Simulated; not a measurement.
The guess for Hf₅Cl₂ was proposed by analogy with related compounds (R-3m, No. 166). Its size is a guess.

```
Hf Cl
1.0
     1.60000    0.92376   16.60000
    -1.60000    0.92376   16.60000
     0.00000   -1.84752   16.60000
Hf Cl
5 2
Direct
  0.23170 0.23170 0.23170
  0.76830 0.76830 0.76830
  0.00000 0.00000 0.00000
  0.61590 0.61590 0.61590
  0.38410 0.38410 0.38410
  0.86330 0.86330 0.86330
  0.13670 0.13670 0.13670
```

The calculation used DFT PBE, scalar-relativistic, plane waves, PAW. Cutoff 420 eV, Gaussian smearing, Γ-centred meshes. Cell and atoms relax first on a coarse mesh, the cell is then made exact in the group found at 0.06 to 0.08 Å, and last on a converged mesh; the steps can't lower the symmetry of their start. No spin polarisation.

A guess keeps its type if space group and coordination stay and the shape of the cell changes little (axis ratios within about 15 %, angles within 6°); the volume may change.

Task: Will the relaxed cell still be of the starting type?

Result: It keeps its type. The symmetry stays R-3m (No. 166). The volume per atom grows by 12.5 %, from 21.0 to 23.7 Å³. The shortest distance goes from 2.54 Å (Hf–Cl) to 2.61 Å (Hf–Cl). The ratio c/a of the conventional cell changes by a factor of 1.05. Counting neighbours within 15 % of an atom's shortest distance, the start has Cl 3, Hf 3/12 and the end Cl 3, Hf 3/12.

The last run used a 12×12×12 mesh for its 7-atom cell and Gaussian smearing of 0.10 eV. These runs have no spin–orbit coupling, which can matter for Hf. Symmetry constrained the relaxation, so the result can be a saddle point. Another cell of the same search, in P6_3/mmc, lies 29 meV/atom lower, so this cell isn't the stable form at this level.

In counts of neighbours, a slash parts the counts of unlike sites.

Cost: 3 of the runs behind this (PBE cell relaxation; inputs of 7 to 14 atoms) took 90 s to 11 min of wall time each, on one thread of Intel Xeon 6975P-C (Granite Rapids). Launch command: `dft run input.yaml --threads 1 --pin off --max-ram 2560MiB --backend cpu --events-out ev --progress --plain --runs-dir out`. The hosts were shared, so the times are rough. The program was a development build.
